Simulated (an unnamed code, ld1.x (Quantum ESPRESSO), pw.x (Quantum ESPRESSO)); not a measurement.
# From atom to crystal: TM potential for lanthanum (La)

La, norm-conserving Troullier–Martins (Kleinman–Bylander form), made with ld1.x (Quantum ESPRESSO) 7.5 (PBE, scalar-relativistic). Core [Xe], reference 4f0 5d1 6s2 6p0. Waves: 6p (bound, empty): rc 3.85 bohr; 5d (bound): rc 3.30 bohr; 4f (bound, empty): rc 1.20 bohr; 6s (bound): rc 2.75 bohr. Local part: the s channel. Core correction: Bessel-smoothed model core, default radius (core density twice the valence density).

Crystal test: bcc La in pw.x 7.5, no spin, 11³ k-points, Fermi–Dirac smearing 0.01 Ry, cutoffs 50/200 Ry. The reference is all-electron LAPW (unnamed code) with the same functional, mesh and smearing; V0 and B0 come from Birch–Murnaghan fits to the pressures at five volumes. Errors are pseudo minus all-electron; Δ is the rms difference of the E(V) curves that follow from these fits, minima aligned, over ±6 % about the mean V0. Mesh and smearing are coarse, so the numbers serve the comparison and aren't converged zero-temperature values; the lattice is a test structure that the element need not adopt.

All-electron: a0 = 4.241 Å (V0 = 38.13 Å³/atom), B0 = 25.4 GPa.

Question: How far does the potential miss the all-electron equation of state?

Answer: mean pressure error (GPa): +2.46. The pressure does not cross zero within the volumes sampled, so no fit is given. The largest radius (3.85 bohr) exceeds half the bond length (3.46 bohr), so the spheres overlap, which is one possible source of error among others. This is a poor potential for the solid. Atomic configuration tests: 1 of 7 tests not solved or not reliable. The logarithmic derivative shows an extra or strongly shifted pseudo pole above the reference energy (s near 0.16 Ry).

```csv
V (Å³/atom),P all-electron (GPa),P pseudo (GPa)
35.920,1.64,4.63
36.866,0.89,3.59
37.811,0.21,2.65
38.756,-0.41,1.79
39.702,-0.97,0.99
```

Question: At the middle volume, how do free energy and pressure move when the wave cutoff is lowered (ecutrho kept at four times it)?

Answer:

```json
{"cutoff (Ry)": "22", "shift of F (meV/atom)": "+17.7", "shift of P (GPa)": "+0.04"}
{"cutoff (Ry)": "30", "shift of F (meV/atom)": "+6.5", "shift of P (GPa)": "+0.01"}
{"cutoff (Ry)": "40", "shift of F (meV/atom)": "+4.2", "shift of P (GPa)": "+0.01"}
```

The run at the middle volume (56 k-points, 9 iterations) took about 8.4 s on one core of a shared host (Neoverse-V1, 32 threads, 247 GiB, load 38).
